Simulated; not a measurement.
GaSn: convergence with smearing width

Input of the first run (smearing width 0.3 eV); the others differ in this setting and in those tied to it:

Contents of input.yaml:

```yaml
crystal:
  lattice:
    - [0.0, 2.90288142, 3.09821557]
    - [2.72925129, 0.0, 3.09821557]
    - [2.72925129, 2.90288142, 0.0]
  atoms:
    - { symbol: Ga, position: [0.487264, 0.498088, 0.502767] }
    - { symbol: Sn, position: [0.005339, -0.000345, -0.012948] }
hamiltonian:
  xc: lda
  pseudopotentials: { kind: paw }
kpoints:
  mp_grid: { grid: [6, 6, 6] }
scf:
  occupations: { method: cold, width: 0.3 }
output:
  forces: true
  stress: true
  eigenvalues: true
```

Potentials or basis: built-in PAW.

Launch:

```sh
$ dft run input.yaml --threads 2 --pin off --max-ram 5632MiB --backend cpu --events-out ev --progress --plain --runs-dir out
```

The cell isn't the ideal one: atoms moved at random, drawn with an rms of 0.05 Å.

The cell was built by a generator and needn't be a form met in nature.

Hardware: 2 threads of Arm Neoverse V1, with other jobs on the host.

**Question.** The values tried are 0.3 eV, 0.2 eV, 0.15 eV, 0.1 eV, 0.05 eV, 0.025 eV, 0.01 eV, 0.005 eV, loosest first. From which on does the largest force stay within 0.005 eV/Å of the tightest run that finished?

**Answer.** From 0.01 eV on.

| smearing width | energy less the tightest run, at zero smearing (meV/atom) | pressure (GPa) | largest force (eV/Å) | SCF cycles | CPU time (s) | peak memory (GiB) |
| --- | --- | --- | --- | --- | --- | --- |
| 0.3 eV | 0.37 | -3.31 | 0.211 | 7 | 9.1 | 0.39 |
| 0.2 eV | -0.78 | -3.35 | 0.212 | 7 | 9 | 0.39 |
| 0.15 eV | -0.99 | -3.33 | 0.213 | 7 | 9 | 0.39 |
| 0.1 eV | -0.59 | -3.30 | 0.208 | 7 | 9.1 | 0.39 |
| 0.05 eV | -0.21 | -3.29 | 0.203 | 7 | 9.2 | 0.39 |
| 0.025 eV | -0.05 | -3.29 | 0.201 | 7 | 9.3 | 0.39 |
| 0.01 eV | 0.00 | -3.29 | 0.198 | 7 | 9.3 | 0.39 |
| 0.005 eV | 0.00 | -3.30 | 0.195 | 7 | 9.2 | 0.39 |

Against the tightest run, the energy stays within 1 meV/atom from 0.3 eV on; the pressure stays within 0.1 GPa from 0.3 eV on. Narrower smearing needs a denser k mesh, so at a fixed mesh the narrowest width isn't the most accurate. The tightest run that finished is the yardstick and may itself not be fully converged.

Caveat, for the tightest run too: the PAW data sets come from PBE, with cores solved anew for the run's functional, which leaves a small shift of forces and pressure.
